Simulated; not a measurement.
An input:

```yaml
crystal:
  lattice:
    - [-1.4345540696, 1.4345540696, 1.4345540696]
    - [1.4345540696, -1.4345540696, 1.4345540696]
    - [1.4345540696, 1.4345540696, -1.4345540696]
  atoms:
    - { symbol: Fe, position: [0.0, 0.0, 0.0], spin: 2.804 }
hamiltonian:
  xc: r2scan
  pseudopotentials:
    kind: paw
    paw:
      Fe: "pseudopotentials/Fe.paw"
basis:
  ecutwfc: 500
  fft_grid_basis: typed
kpoints:
  mp_grid: { grid: [15, 15, 15], shift: [0, 0, 0] }
magnetization:
  spin_polarized: true
scf:
  occupations: { method: gaussian, width: 0.1 }
  lower_state_search: "off"
output:
  stress: true
  write_density: true
  write_potential: true
  elf: true
  volumetric_format: npy
```

Terminal output

```
Engine: dft, aarch64-unknown-linux-gnu
Pseudopotentials: kind: paw
Pseudopotential: Fe, paw, valence charge 16, recommended cutoff 500 eV (meta_gga) 
Functional definition: r2SCAN
  parameter k0 = 0.174
  parameter k1 = 0.065
  parameter a1 = 4.9479
  exchange = r2scan_x(k0 = k0, k1 = k1, a1 = a1)
  correlation = r2scan_c
Crystal: 1 atoms, lattice volume = 11.809 Å³
Basis set: ecut = 500 eV, 321 PW (Γ), exchange–correlation on 80×80×80 points (64 copies of the dense FFT grid, shifted against one another)
Bands: 14, of which v1, the nominal top of the filled ones, is band 8 counted from 1 (7 counted from 0)
Symmetry: 48 space group operations
Space group: Im-3m (ITA 229), of the structure as read, at distance tolerance 2.3e-5 Å
Magnetic group: BNS 229.140 (UNI 1642), of the structure as read, at distance tolerance 2.3e-5 Å
k-points: 120 of 3375
Non-local potential: Fe, projectors of the file, l = 0: 3, l = 1: 2, l = 2: 3, l = 3: 1
PAW form: soft (Blöchl's): semilocal exchange-correlation on the pseudo side does not see the compensation charge
PAW frozen core: Fe, regenerated for the run's functional (the file was generated under x = pbe(κ = 0.804, μ = 0.2195149727645171), c = pbe(β = 0.06672455060314922))
PAW one-centre angular grid: Fe, 590 points (default); XC on 160 Gauss nodes
Initial density: superposition of atomic densities (chi_scale 0.1, normalization cell)
Starting moments: Σ|m| = 2.804 μB on 1 of 1 site
Initial wavefunctions: pseudopotential atomic-orbital guess
Functional: x = r2scan, c = r2scan; τ floored in thin density (d = 2e-4 eV/Å³)
iter 1 solved again at ethr=1.18e-3 eV; its pass at ethr=3.10e-3 eV (dr2=1.88e-1 eV) is discarded
SCF iter   1: F=-4485.656108 eV  HF=-4485.352926 eV  |F-HF|=3.03e-1  |Δ(HF+E_count)|=         —  Δρ=5.19e-2 (↑1.34e-2 ↓5.19e-2)  dr2=1.89e-1  dr2_τ=1.55e-2  dr2_m=8.31e-2  M=2.658 μB ∫|m|=2.683 μB  β_m=1.00  ethr=1.18e-3  ⟨swp⟩=1.0  Hψ=23153  notcnv=0
SCF iter   2: F=-4485.855485 eV  HF=-4485.589852 eV  |F-HF|=2.66e-1  |Δ(HF+E_count)|=   2.37e-1  Δρ=2.15e-2 (↑1.79e-2 ↓2.15e-2)  dr2=4.41e-3  dr2_τ=1.03e-3  dr2_m=3.73e-2  M=2.636 μB ∫|m|=2.817 μB  β_m=1.00  ethr=1.18e-3  ⟨swp⟩=3.0  Hψ=7537  notcnv=0  κ⁻¹=1.0e0(r=1)
SCF iter   3: F=-4485.877641 eV  HF=-4485.659840 eV  |F-HF|=2.18e-1  |Δ(HF+E_count)|=   7.00e-2  Δρ=1.11e-2 (↑6.17e-3 ↓1.11e-2)  dr2=4.75e-3  dr2_τ=1.79e-4  dr2_m=5.28e-3  M=2.634 μB ∫|m|=2.883 μB  β_m=1.00  ethr=2.75e-5  ⟨swp⟩=2.1  Hψ=8802  notcnv=0  defer=144  κ⁻¹=1.4e-3(r=2)
SCF iter   4: F=-4485.886572 eV  HF=-4485.743683 eV  |F-HF|=1.43e-1  |Δ(HF+E_count)|=   8.38e-2  Δρ=6.12e-3 (↑6.12e-3 ↓1.86e-3)  dr2=1.62e-3  dr2_τ=1.30e-5  dr2_m=1.55e-3  M=2.639 μB ∫|m|=2.919 μB  β_m=1.20  ethr=2.75e-5  ⟨swp⟩=2.1  Hψ=7444  notcnv=0  defer=197
Mixer restart at iter 4: flushing history
spin-set hold released at iteration 4 (site moments contracting): the magnetisation degrees of freedom join the quasi-Newton model from the next iteration; the mixer history was flushed
SCF iter   5: F=-4485.890590 eV  HF=-4485.802209 eV  |F-HF|=8.84e-2  |Δ(HF+E_count)|=   5.85e-2  Δρ=2.05e-3 (↑2.05e-3 ↓1.05e-3)  dr2=1.20e-4  dr2_τ=1.02e-5  dr2_m=2.07e-4  M=2.645 μB ∫|m|=2.941 μB  β_m=1.20  ethr=1.01e-5  ⟨swp⟩=2.0  Hψ=6064  notcnv=0  defer=200  κ⁻¹=1.0e0(r=1)
SCF iter   6: F=-4485.893340 eV  HF=-4485.856166 eV  |F-HF|=3.72e-2  |Δ(HF+E_count)|=   5.40e-2  Δρ=1.72e-3 (↑1.72e-3 ↓7.84e-4)  dr2=9.65e-5  dr2_τ=4.17e-6  dr2_m=1.27e-4  M=2.653 μB ∫|m|=2.960 μB  β_m=1.20  ethr=7.51e-7  ⟨swp⟩=2.1  Hψ=6268  notcnv=0  defer=200  κ⁻¹=8.2e-3(r=2)
SCF iter   7: F=-4485.895021 eV  HF=-4485.887505 eV  |F-HF|=7.52e-3  |Δ(HF+E_count)|=   3.13e-2  Δρ=7.11e-4 (↑7.11e-4 ↓4.44e-4)  dr2=1.85e-5  dr2_τ=1.09e-6  dr2_m=2.24e-5  M=2.662 μB ∫|m|=2.979 μB  β_m=1.20  ethr=6.03e-7  ⟨swp⟩=2.2  Hψ=5398  notcnv=0  defer=200  κ⁻¹=5.3e-3(r=3)
SCF iter   8: F=-4485.895500 eV  HF=-4485.895104 eV  |F-HF|=3.96e-4  |Δ(HF+E_count)|=   7.60e-3  Δρ=3.06e-4 (↑3.06e-4 ↓1.83e-4)  dr2=1.94e-5  dr2_τ=3.18e-7  dr2_m=8.70e-7  M=2.672 μB ∫|m|=2.998 μB  β_m=1.20  ethr=1.15e-7  ⟨swp⟩=3.1  Hψ=6849  notcnv=0  defer=200  κ⁻¹=5.0e-4(r=4)
SCF iter   9: F=-4485.895514 eV  HF=-4485.895364 eV  |F-HF|=1.50e-4  |Δ(HF+E_count)|=   2.60e-4  Δρ=1.40e-4 (↑6.50e-5 ↓1.40e-4)  dr2=2.67e-6  dr2_τ=1.04e-7  dr2_m=3.49e-7  M=2.672 μB ∫|m|=2.998 μB  β_m=1.20  ethr=1.15e-7  ⟨swp⟩=2.6  Hψ=4979  notcnv=0  defer=200  κ⁻¹=3.9e-4(r=5)
SCF iter  10: F=-4485.895511 eV  HF=-4485.895290 eV  |F-HF|=2.21e-4  |Δ(HF+E_count)|=   7.39e-5  Δρ=1.54e-4 (↑1.54e-4 ↓7.67e-5)  dr2=8.32e-7  dr2_τ=3.94e-8  dr2_m=1.04e-6  M=2.673 μB ∫|m|=3.000 μB  β_m=1.20  ethr=1.67e-8  ⟨swp⟩=2.0  Hψ=5064  notcnv=0  defer=200  κ⁻¹=2.9e-4(r=6)
SCF iter  11: F=-4485.895520 eV  HF=-4485.895509 eV  |F-HF|=1.13e-5  |Δ(HF+E_count)|=   2.19e-4  Δρ=7.33e-5 (↑7.33e-5 ↓4.39e-5)  dr2=8.00e-8  dr2_τ=5.96e-9  dr2_m=3.39e-7  M=2.672 μB ∫|m|=2.997 μB  β_m=1.20  ethr=6.25e-10  ⟨swp⟩=9.1  Hψ=25055  notcnv=0  κ⁻¹=7.6e-6(r=7)
SCF iter  12: F=-4485.895521 eV  HF=-4485.895515 eV  |F-HF|=5.68e-6  |Δ(HF+E_count)|=   6.25e-6  Δρ=4.21e-5 (↑4.21e-5 ↓2.06e-5)  dr2=5.12e-8  dr2_τ=1.32e-9  dr2_m=8.81e-8  M=2.672 μB ∫|m|=2.997 μB  β_m=1.20  ethr=5.00e-10  ⟨swp⟩=8.3  Hψ=20397  notcnv=0  κ⁻¹=4.3e-7(r=8)
SCF iter  13: F=-4485.895521 eV  HF=-4485.895519 eV  |F-HF|=1.97e-6  |Δ(HF+E_count)|=   4.13e-6  Δρ=1.56e-5 (↑1.56e-5 ↓6.35e-6)  dr2=1.41e-8  dr2_τ=2.79e-10  dr2_m=7.84e-9  M=2.672 μB ∫|m|=2.997 μB  β_m=1.20  ethr=3.20e-10  ⟨swp⟩=8.5  Hψ=20778  notcnv=0  κ⁻¹=2.9e-6(r=8)
SCF iter  14: F=-4485.895521 eV  HF=-4485.895521 eV  |F-HF|=1.36e-7  |Δ(HF+E_count)|=   1.95e-6  Δρ=1.75e-6 (↑9.93e-7 ↓1.75e-6)  dr2=4.02e-10  dr2_τ=2.44e-11  dr2_m=7.54e-11  M=2.672 μB ∫|m|=2.998 μB  ethr=8.81e-11  ⟨swp⟩=8.1  Hψ=20217  notcnv=0
SCF 1 converged in 14 iterations: F = -4485.895521 eV  dr2 = 4.02e-10
this state was not tested for a lower state beside it, because the mixer in use, unlike msr1, does not test its closes by its own steps (another_mixer; see scf.mixing.algorithm and scf.lower_state_search)
SCF converged after 14 iterations
Magnetization: 2.6722 μB (9.3361 up, 6.6639 down)
Absolute magnetization: 2.9983 μB (∫|ρ↑−ρ↓|, with the PAW one-centre terms)
Spin contamination: 0.1238 ħ² per cell (⟨S²⟩ above its minimum at these occupations)
Per-site moments (μB) at R_I (Å): [(2.826707964686076, 1.0249472205851586)]
Free energy (F): -4485.895521 eV
Harris-Foulkes:  -4485.895521 eV  (|F-HF|=1.36e-7)
Internal energy: -4485.892014 eV  (E = F + TS)
E sigma→0 (E₀):  -4485.893768 eV
Entropy (-TS):   -0.003507 eV (-3.507 meV/atom)
Fermi energy:    17.673332 eV
--- Per-component energies (eV) ---
  E_band       = -246.093376
  E_kinetic    = 348.421413
  E_local      = -2114.272841  (includes V_loc(G=0)·N_el)
  E_nonlocal   = 223.412408
  E_hartree    = 886.928876
  E_xc         = -112.831845
  E_vxc        = -167.479825  (∫ρ·V_xc dr)
  E_paw        = -1379.367059  (= ΣΔE_a)
  E_vpaw       = -322.079974  (= ΣTr[D̂ρ^β])
  E_aug_tail   = 0.000247  (compensation charges beyond the density's cutoff)
  E_vtau       = 12.046519  (kinetic-family band-sum trace: ∫τ·v_τ [+ j·A + Jᵃ·Aᵃ] dr)
  E_ewald      = -2337.893737
  E_core_change = -0.289475  (= ΣΔE_core)
  E_smearing   = -0.003507  (= −TS)
  E_closure    = 0.000000  (closes the sum)
  Σ components = -4485.895521   (vs F -4485.895521, Δ=0.00e0)
--- Stress (GPa, compression-positive) ---
        0.001779      -0.000000      -0.000000
        0.000000       0.001779       0.000000
        0.000000       0.000000       0.001779
  P = ⅓ Tr σ = 0.0018 GPa (0.018 kbar)
--- Band table (eV; the first three rows and the last of 240) ---
  k-point 0 ↑: bands = ["-74.5021", "-38.9757", "-38.9757", "-38.9757", "9.0941", "14.5878", "14.5878", "14.5878", "15.7942", "15.7942", "42.5427", "42.5427", "42.5427", "47.8928"]
  k-point 1 ↑: bands = ["-74.4993", "-38.9915", "-38.9810", "-38.9756", "9.2791", "14.5421", "14.5866", "14.6817", "15.7491", "15.7977", "41.3883", "42.2906", "42.4098", "47.0778"]
  k-point 2 ↑: bands = ["-74.4913", "-39.0359", "-38.9960", "-38.9755", "9.8159", "14.4146", "14.5696", "14.9532", "15.6551", "15.8094", "38.8023", "41.3678", "42.0986", "45.1986"]
  k-point 119 ↓: bands = ["-70.0228", "-34.9392", "-34.9357", "-34.9357", "15.0174", "15.0488", "20.7053", "20.7053", "20.7951", "27.2864", "28.0459", "28.0459", "34.4939", "34.8833"]
```

Command:

```sh
dft run input.yaml --threads 2 --pin off --max-ram 5120MiB --backend cpu --events-out ev --progress --plain --runs-dir out
```

On 2 threads of Arm Neoverse V1 (shared host) this took about 7.1 s of wall time and 14 s of CPU time, with 0.32 GiB at the peak.
